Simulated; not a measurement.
# Li2HfO3: further runs on a relaxed guess

This session takes a relaxed cell of Li2HfO3 and sets out to compute bands, density of states and charges.

Program: an electronic-structure code. Level of theory: DFT PBE, scalar-relativistic, plane waves, PAW. These are calculated values, not measurements.

## 1. The starting structure

The structure is tetragonal, space group P4/mmm (No. 123). The conventional cell has a = 2.729 Å, b = 2.729 Å, c = 9.000 Å, α = 90.00°, β = 90.00°, γ = 90.00°. Li (site symmetry 4mm) is surrounded by 1 Li at 2.04 Å and 4 O at 2.18 Å. Hf (site symmetry 4/mmm) has 8 O at 2.26 Å as nearest neighbours. O (site symmetry 4mm) has 4 Hf at 2.26 Å as nearest neighbours. O (site symmetry 4/mmm) has 8 Li at 2.18 Å as nearest neighbours.

Structure file:

```
CELL_PARAMETERS angstrom
2.72941 0.00000 0.00000
0.00000 2.72941 0.00000
0.00000 0.00000 9.00030
ATOMIC_POSITIONS crystal
Li 0.00000 0.00000 0.38691
Li 0.00000 0.00000 0.61309
Hf 0.00000 0.00000 0.00000
O 0.50000 0.50000 0.13000
O 0.50000 0.50000 0.50000
O 0.50000 0.50000 0.87000
```

The cell was relaxed beforehand at this level, from a database cell with other species swapped in; it is a trial structure. At a tolerance of 0.05 Å it has space group P4/mmm (No. 123); it has 11.17 Å³/atom, an uncorrected energy of -1.90 eV/atom over the elements.

## 2. Bands, states and charges

Input file input.yaml:

```yaml
crystal:
  lattice:
    - [2.7294139744, 0.0, 0.0]
    - [0.0, 2.7294139744, 0.0]
    - [0.0, 0.0, 9.0002953445]
  atoms:
    - { symbol: Li, position: [0.0, 0.0, 0.3869137102] }
    - { symbol: Li, position: [0.0, 0.0, 0.6130862898] }
    - { symbol: Hf, position: [0.0, 0.0, 0.0] }
    - { symbol: O, position: [0.5, 0.5, 0.1299981576] }
    - { symbol: O, position: [0.5, 0.5, 0.5] }
    - { symbol: O, position: [0.5, 0.5, 0.8700018424] }
basis:
  ecutwfc: 420
kpoints:
  mp_grid: { grid: [14, 14, 4] }
  band_path:
    path:
      - [[0.0, 0.0, 0.0], [0.0, 0.5, 0.0], [0.5, 0.5, 0.0], [0.0, 0.0, 0.0], [0.0, 0.0, 0.5], [0.0, 0.5, 0.5], [0.5, 0.5, 0.5], [0.0, 0.0, 0.5]]
      - [[0.0, 0.5, 0.0], [0.0, 0.5, 0.5]]
      - [[0.5, 0.5, 0.0], [0.5, 0.5, 0.5]]
    npoints: 14
hamiltonian:
  xc: pbe
scf:
  occupations: { method: gaussian, width: 0.1 }
  n_extra_bands: 15
output:
  forces: true
  stress: true
  eigenvalues: true
  populations: true
  dos: { projected: true, de: 0.02, nscf_kmesh: { grid: [17, 17, 5] } }
  bader: true
  write_density: true
  write_potential: true
  elf: true
  volumetric_format: npy
```

Started as:

```console
$ dft run input.yaml --threads 1 --pin off --max-ram 2560MiB --backend cpu --events-out ev --progress --plain --runs-dir out
```

The log of the run:

```text
Warning: RAYON_NUM_THREADS=1 ignored (pool sized by the plan → 1); use --threads N
scf.n_extra_bands = 15 over 25 filled bands (N_el = 50.0): the run solves 40 bands
Engine: dft, x86_64-unknown-linux-gnu
Pseudopotentials: kind: paw
Pseudopotential: Li, paw, valence charge 3, recommended cutoff 420 eV (normal), Li.paw
Pseudopotential: Hf, paw, valence charge 26, recommended cutoff 420 eV (normal), Hf.paw
Pseudopotential: O, paw, valence charge 6, recommended cutoff 420 eV (normal), O.paw
Functional definition: PBE
  parameter kappa = 0.804
  parameter beta = 0.06672455060314922
  exchange = pbe_x(kappa = kappa, mu = beta*pi^2/3)
  correlation = pbe_c(beta = beta)
Crystal: 6 atoms, lattice volume = 67.050 Å³
Basis set: ecut = 420 eV, 1339 PW (Γ), exchange–correlation on 40×40×128 points (8 copies of the dense FFT grid, shifted against one another)
Bands: 40, of which v1, the nominal top of the filled ones, is band 25 counted from 1 (24 counted from 0)
Symmetry: 16 space group operations
Space group: P4/mmm (ITA 123), of the structure as read, at distance tolerance 4.1e-5 Å
k-points: 108 of 784
Non-local potential: Li, projectors of the file, l = 0: 3, l = 1: 2, l = 2: 1
Non-local potential: Hf, projectors of the file, l = 0: 3, l = 1: 2, l = 2: 2, l = 3: 3
Non-local potential: O, projectors of the file, l = 0: 2, l = 1: 2, l = 2: 1
PAW form: soft (Blöchl's): semilocal exchange-correlation on the pseudo side does not see the compensation charge
PAW one-centre angular grid: Li, 110 points (default); XC on 64 Gauss nodes
PAW one-centre angular grid: Hf, 590 points (default); XC on 64 Gauss nodes
PAW one-centre angular grid: O, 110 points (default); XC on 64 Gauss nodes
Initial density: superposition of atomic densities (neutral atoms: chi_scale 0, normalization atom), corrected by the library's trained network
Initial wavefunctions: pseudopotential atomic-orbital guess
Functional: x = pbe(κ = 0.804, μ = 0.2195149727645171), c = pbe(β = 0.06672455060314922)
SCF iter   1: F=—  HF=-17837.034752 eV  |F-HF|=—  |Δ(HF+E_count)|=         —  Δρ=9.73e-3  dr2=1.27e-1  ethr=1.77e-3  ⟨swp⟩=5.1  Hψ=17072  notcnv=0  defer=304
preconditioner: auto → LDOS  [metal: Δε(μ)=0.044 eV  Ē_g=21.119 eV  σ=0.100 eV  W_gap=0.24  n_scr=18 (ndim 8)  ℏωp=30.1 eV  f_vac=0.154  D(μ)=2.05/eV (n_scr^D=10)  β→1.0]
SCF iter   2: F=—  HF=-17837.026846 eV  |F-HF|=—  |Δ(HF+E_count)|=   7.91e-3  Δρ=2.77e-3  dr2=7.60e-3  ethr=2.55e-4  ⟨swp⟩=2.0  Hψ=5969  notcnv=0  defer=694
SCF iter   3: F=—  HF=-17837.027211 eV  |F-HF|=—  |Δ(HF+E_count)|=   3.65e-4  Δρ=1.41e-3  dr2=2.01e-3  ethr=1.52e-5  ⟨swp⟩=2.0  Hψ=4948  notcnv=0  defer=694
SCF iter   4: F=—  HF=-17837.027118 eV  |F-HF|=—  |Δ(HF+E_count)|=   9.27e-5  Δρ=4.02e-4  dr2=2.16e-4  ethr=4.03e-6  ⟨swp⟩=1.9  Hψ=3973  notcnv=0  defer=694
SCF iter   5: F=—  HF=-17837.027125 eV  |F-HF|=—  |Δ(HF+E_count)|=   6.41e-6  Δρ=7.34e-5  dr2=2.34e-6  ethr=4.31e-7  ⟨swp⟩=1.0  Hψ=3571  notcnv=0  defer=694
SCF iter   6: F=—  HF=-17837.027061 eV  |F-HF|=—  |Δ(HF+E_count)|=   6.42e-5  Δρ=3.03e-5  dr2=2.11e-7  ethr=4.68e-9  ⟨swp⟩=2.0  Hψ=5833  notcnv=0  defer=694
SCF iter   7: F=—  HF=-17837.027061 eV  |F-HF|=—  |Δ(HF+E_count)|=   6.03e-7  Δρ=1.21e-5  dr2=1.10e-7  ethr=2.00e-10  ⟨swp⟩=14.8  Hψ=32707  notcnv=0
SCF iter   8: F=-17837.027061 eV  HF=-17837.027061 eV  |F-HF|=1.22e-8  |Δ(HF+E_count)|=   7.87e-9  Δρ=6.04e-6  dr2=9.16e-9  ethr=2.00e-10  ⟨swp⟩=8.1  Hψ=21420  notcnv=0
SCF 1 converged in 8 iterations: F = -17837.027061 eV  dr2 = 9.16e-9
NSCF: frozen V_eff on 129 k-points
NSCF: frozen V_eff on 135 k-points
SCF converged after 8 iterations
Free energy (F): -17837.027061 eV
Harris-Foulkes:  -17837.027061 eV  (|F-HF|=1.22e-8)
Internal energy: -17837.015231 eV  (E = F + TS)
E sigma→0 (E₀):  -17837.021146 eV
Entropy (-TS):   -0.011830 eV (-1.972 meV/atom)
Fermi energy:    9.254354 eV
--- Per-component energies (eV) ---
  E_band       = -362.311722
  E_kinetic    = 992.582181
  E_local      = -12598.239191  (includes V_loc(G=0)·N_el)
  E_nonlocal   = -1165.821360
  E_hartree    = 5847.694809
  E_xc         = -544.679918
  E_vxc        = -578.792345  (∫ρ·V_xc dr)
  E_paw        = -7442.681081  (= ΣΔE_a)
  E_vpaw       = 1292.562640  (= ΣTr[D̂ρ^β])
  E_aug_tail   = 0.007186  (compensation charges beyond the density's cutoff)
  E_ewald      = -2925.877858
  E_smearing   = -0.011830  (= −TS)
  E_closure    = -0.000000  (closes the sum)
  Σ components = -17837.027061   (vs F -17837.027061, Δ=0.00e0)
--- Forces (eV/Å), atoms counted from 1 ---
  atom   1  Li     0.00000000     0.00000000     0.00062636
  atom   2  Li     0.00000000     0.00000000    -0.00062636
  atom   3  Hf    -0.00000000     0.00000000     0.00000000
  atom   4  O      0.00000000     0.00000000     0.00114811
  atom   5  O      0.00000000     0.00000000     0.00000000
  atom   6  O      0.00000000     0.00000000    -0.00114811
  max |Σ_I F_I| component: 1.14e-29 eV/Å
--- Stress (GPa, compression-positive) ---
        0.034849       0.000000       0.000000
        0.000000       0.034849       0.000000
        0.000000       0.000000       0.032493
  P = ⅓ Tr σ = 0.0341 GPa (0.341 kbar)
--- Band table (eV; the first three rows and the last of 108) ---
  k-point 0: bands = ["-53.2268", "-35.6514", "-35.5098", "-22.1596", "-21.1751", "-21.1751", "-10.3513", "-8.4801", "-7.1375", "-3.0179", "-3.0024", "-2.9778", "-2.9778", "-2.9271", "-2.9271", "-2.9205", "2.6196", "6.1373", "6.1373", "6.2096", "6.7557", "6.9841", "6.9841", "7.7856", "9.1276", "9.1276", "12.1532", "12.4284", "14.7285", "16.0925", "16.2195", "16.8903", "16.8903", "17.7676", "20.6509", "23.2178", "24.6999", "25.7648", "25.7648", "25.9383"]
  k-point 1: bands = ["-53.2268", "-35.6514", "-35.5098", "-22.1596", "-21.1751", "-21.1751", "-10.3512", "-8.4808", "-7.1366", "-3.0179", "-3.0024", "-2.9778", "-2.9778", "-2.9271", "-2.9271", "-2.9205", "2.6044", "6.1371", "6.1371", "6.3934", "6.7557", "6.9841", "6.9841", "7.5365", "9.1275", "9.1275", "12.1719", "12.7019", "14.2900", "16.0925", "16.6371", "16.8904", "16.8904", "17.6565", "20.5307", "23.1686", "24.8792", "25.7120", "25.7120", "25.9890"]
  k-point 2: bands = ["-53.2268", "-35.6514", "-35.5098", "-22.1596", "-21.1751", "-21.1751", "-10.3511", "-8.4815", "-7.1358", "-3.0179", "-3.0023", "-2.9778", "-2.9778", "-2.9271", "-2.9271", "-2.9205", "2.5894", "6.1371", "6.1371", "6.7146", "6.7557", "6.9844", "6.9844", "7.1554", "9.1275", "9.1275", "12.1788", "13.1794", "13.7244", "16.0925", "16.8905", "16.8905", "17.2054", "17.3280", "20.4056", "23.1269", "25.0847", "25.6740", "25.6740", "26.0249"]
  k-point 107: bands = ["-52.9664", "-35.6045", "-35.4725", "-22.5632", "-22.5632", "-21.6115", "-9.4426", "-8.0139", "-5.8887", "-3.0395", "-3.0395", "-2.9602", "-2.9167", "-2.9167", "-2.8868", "-2.8182", "2.8079", "2.8079", "3.8581", "4.9334", "4.9334", "6.3074", "6.3074", "7.9373", "8.6398", "12.1519", "15.9124", "16.1489", "16.1489", "17.5573", "17.5573", "17.8982", "19.2655", "19.2788", "19.4889", "19.4889", "21.2851", "23.2249", "23.2249", "23.5648"]
--- Löwdin populations: 6 sites ---
  site symbol       q [e]
     0     Li      2.2584
     1     Li      2.2584
     2     Hf     24.8208
     3      O      6.6708
     4      O      7.0617
     5      O      6.6708
  spilling = 0.005183 (of n_electrons = 50.000000)
--- Bader charges: 6 sites ---
  site symbol  charge [e]  shift [e]
     0     Li      0.8904     0.0005
     1     Li      0.8904     0.0005
     2     Hf      2.2391     0.0030
     3      O     -1.3175     0.0015
     4      O     -1.3850     0.0010
     5      O     -1.3175     0.0015
  estimated error of the sums over rays = 5.3e-4 e
```

It took 53 s on 1 thread of Intel Xeon Platinum 8488C (Sapphire Rapids), shared host; peak memory 0.59 GiB.

By site:

```csv
atom,Löwdin electrons,Bader charge (e),Bader volume (Å³)
Li1,2.26,+0.89,4.0
Li2,2.26,+0.89,4.0
Hf3,24.82,+2.24,10.3
O4,6.67,-1.32,14.8
O5,7.06,-1.39,19.1
O6,6.67,-1.32,14.8
```

The Löwdin counts miss 0.26 of the 50 electrons, which the atomic orbitals do not span, so they are no charges.

bands.tsv at the labelled points (eV, zero at the Fermi level; the bands nearest the Fermi level):

```tsv
point	band 22	band 23	band 24	band 25	band 26	band 27	band 28	band 29
Γ	-2.27	-2.27	-1.47	-0.13	-0.13	2.90	3.17	5.47
X	-2.58	-1.80	-1.38	-0.18	0.39	3.76	5.14	6.28
M	-2.94	-2.94	-1.44	-0.49	2.89	6.63	6.80	6.80
Γ	-2.27	-2.27	-1.47	-0.13	-0.13	2.90	3.17	5.47
Z	-2.27	-2.27	-2.10	-0.13	-0.13	2.92	3.92	4.47
R	-2.32	-1.80	-1.59	-0.19	0.39	3.69	5.14	6.26
A	-2.95	-2.95	-1.32	-0.61	2.90	6.66	6.89	6.89
Z	-2.27	-2.27	-2.10	-0.13	-0.13	2.92	3.92	4.47
X	-2.58	-1.80	-1.38	-0.18	0.39	3.76	5.14	6.28
R	-2.32	-1.80	-1.59	-0.19	0.39	3.69	5.14	6.26
M	-2.94	-2.94	-1.44	-0.49	2.89	6.63	6.80	6.80
A	-2.95	-2.95	-1.32	-0.61	2.90	6.66	6.89	6.89
```

Counts of states by energy window (eV from the Fermi level), total and by projection:

```
from  to  total  Hf 5d  O 2p
  -7  -6   1.02   0.27  0.64
  -6  -5   2.47   0.53  1.74
  -5  -4   2.59   0.33  2.08
  -4  -3   3.27   0.34  2.73
  -3  -2   3.72   0.13  3.35
  -2  -1   3.12   0.09  2.87
  -1   0   1.73   0.20  1.47
   0   1   1.04   0.55  0.46
   1   2   0.38   0.34  0.03
   2   3   0.85   0.72  0.07
   3   4   0.80   0.51  0.12
   4   5   1.63   0.88  0.17
   5   6   2.46   1.30  0.36
```

A further 32 or so states lie below the table's range.

Density in a lattice plane of the grid's cell (edges 2.73 and 9.00 Å, at 0.000 of the third edge), which holds Li and Hf.

Ten even steps from '0' (0.02 e/Å³) to '9' (35.47 e/Å³):
```
42000002
00000000
00000000
00000000
00000000
00000000
10000000
20000000
00000000
00000000
00000000
20000000
10000000
00000000
00000000
00000000
00000000
00000000
42000002
96100016
```
Columns run along the first of these edges and rows up along the second, over one cell in 8 and 20 even steps from the bottom left corner. Atoms in the plane (fractional): Li at (0.00, 0.39), Li at (0.00, 0.61), Hf at (0.00, 0.00).

ELF in the same plane.

Ten even steps from '0' (0.01) to '9' (0.99):
```
88511158
43101013
00000000
00000000
00000000
00000000
98000008
98000008
20000000
00000000
20000000
98000008
98000008
00000000
00000000
00000000
00000000
43101013
88511158
78721278
```
Columns run along the first of these edges and rows up along the second, over one cell in 8 and 20 even steps from the bottom left corner. Atoms in the plane (fractional): Li at (0.00, 0.39), Li at (0.00, 0.61), Hf at (0.00, 0.00).

Both are smooth fields of the valence electrons: close to the nuclei they are not physical.

The highest ELF values outside the cores: 0.87 in the shell around O, 0.6 Å from O.

## 3. The same system, input altered

Input file input.yaml:

```yaml
crystal:
  lattice:
    - [2.7294139744, 0.0, 0.0]
    - [0.0, 2.7294139744, 0.0]
    - [0.0, 0.0, 9.0002953445]
  atoms:
    - { symbol: Li, position: [0.0, 0.0, 0.3869137102] }
    - { symbol: Li, position: [0.0, 0.0, 0.6130862898] }
    - { symbol: Hf, position: [0.0, 0.0, 0.0] }
    - { symbol: O, position: [0.5, 0.5, 0.1299981576] }
    - { symbol: O, position: [0.5, 0.5, 0.5] }
    - { symbol: O, position: [0.5, 0.5, 0.8700018424] }
basis:
  ecutwfc: 420
kpoints:
  mp_grid: { grid: [14, 14, 4] }
hamiltonian:
  xc: pbe
scf:
  occupations: { method: gaussian, width: 0.1 }
  max_iter: 75
output:
  forces: true
  eigenvalues: true
  stress: true
accuracy: 2.5
```

Started as:

```console
$ dft run input.yaml --threads 1 --pin off --max-ram 2560MiB --backend cpu --events-out ev --progress --plain --runs-dir out
```

The log of the run:

```text
Error: YAML parse error: error: line 26 column 1: unknown variant `2.5`, expected one of low, medium, high
  --> <input>:26:1
   |
24 |   eigenvalues: true
25 |   stress: true
26 | accuracy: 2.5
   | ^ unknown variant `2.5`, expected one of low, medium, high
```

Run time: 0.02 s. Hardware: 1 thread of Intel Xeon Platinum 8488C (Sapphire Rapids), shared host; peak memory 0.031 GiB.

## 4. What went wrong

The program refused the input before any cycle. It says: «line 26 column 1: unknown variant `2.5`, expected one of low, medium, high»

The suspect setting: accuracy is 2.5. A value is not one that its key takes.

What to do: delete accuracy (the default then holds).

## 5. Summary of results

| quantity | value |
| --- | --- |
| gap | none (metal) |
| states at the Fermi level | 1.83 per eV per cell |
| Bader charges | Li +0.89, Hf +2.24, O -1.39 to -1.32 e |

What this shows: There is no gap at this level. Of the projected weight within 0.25 eV of the Fermi level, the largest part is O 2p (70 %) and Hf 5d (29 %). Charge transfer between the atoms is strong (Bader charges up to 2.2 e). Spin-orbit coupling is left out, which matters for the bands of Hf.
